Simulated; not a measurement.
Method: DFT PBE, scalar-relativistic, plane waves, PAW. Cutoff 420 eV, Γ-centred meshes of about 0.25 Å⁻¹ or finer for metals and 0.3 Å⁻¹ for insulators (2π included), Gaussian smearing. These runs have no spin polarisation.

These are static total energies at zero pressure.

Compare these two cells of Mo₂Se₂S, each relaxed at this level.

A.

```
Mo Se S
1.0
     6.35620    0.00000    0.00000
     0.00000    3.30654    0.00000
    -1.97591    0.00000    8.83960
Mo Se S
4 4 2
Direct
  0.10110 0.75000 0.61439
  0.89890 0.25000 0.38561
  0.31864 0.75000 0.00802
  0.68136 0.25000 0.99198
  0.51032 0.75000 0.79479
  0.48968 0.25000 0.20521
  0.02529 0.25000 0.84095
  0.97471 0.75000 0.15905
  0.26850 0.25000 0.49071
  0.73150 0.75000 0.50929
```

B.

```
Mo Se S
1.0
     6.44705    0.00000    0.00000
     0.00000    3.29322    0.00000
    -2.31707    0.00000    8.67417
Mo Se S
4 4 2
Direct
  0.11212 0.75000 0.62479
  0.88788 0.25000 0.37521
  0.32495 0.75000 0.01190
  0.67505 0.25000 0.98810
  0.27966 0.25000 0.48140
  0.72034 0.75000 0.51860
  0.02519 0.25000 0.84242
  0.97481 0.75000 0.15758
  0.49222 0.75000 0.80861
  0.50778 0.25000 0.19139
```

Task: Which arrangement of the elements on these sites is preferred, and by what margin?

Result: B is lower, by 6 meV/atom. The two share one framework of sites and differ in which element sits where. A has space group P2_1/m (No. 11), 18.6 Å³/atom and no gap on its mesh; B has space group P2_1/m (No. 11), 18.4 Å³/atom and no gap. Counting S or Se atoms around Mo (for each partner element, those within 1.25 times its shortest distance or 1.15 times the sum of covalent radii, where it is the nearest in units of that sum or under 1.3), A and B both have Mo 6. In A, around Mo on its first site lie 3 S at 2.33–2.37 Å, 2 Mo at 2.74 Å and 3 Se at 2.75–2.76 Å; Se on its first site is surrounded by 3 Mo at 2.50 Å and 1 Mo at 2.75 Å; S has 3 Mo at 2.33–2.37 Å; 2 more sites not described. In B, Mo on its first site is surrounded by 3 Se at 2.46–2.50 Å, 1 S at 2.58 Å, 2 Se at 2.72 Å and 2 Mo at 2.85 Å; Se on its first site has 3 Mo at 2.46–2.50 Å; around S lie 3 Mo at 2.35–2.39 Å and 1 Mo at 2.58 Å; 2 more sites not described. Both come from trial cells of a structure search.

For metals, differences of a few meV/atom aren't resolved. Trial moments fell under 0.15 μB along the way in P2_1/m; another start might hold them. B has imaginary phonons (to 114i cm⁻¹), so it is a saddle point at this level. A kick in its own cell came back all the same. With atoms moved at random, A came back.

Wall-clock times, where recorded: PBE cell relaxation (4 runs, 10 atoms), 78 s to 2.3 min each on one thread; PBE phonon run, 11 min on 3 threads. They ran on AMD EPYC 9R45 (Zen 5). Launch command of the longest: `dft run input.yaml --threads 3 --pin off --max-ram 7680MiB --backend cpu --events-out ev --progress --plain --runs-dir out`. Each time covers all that its run computed. The hosts were shared with other jobs. The program was a development build.
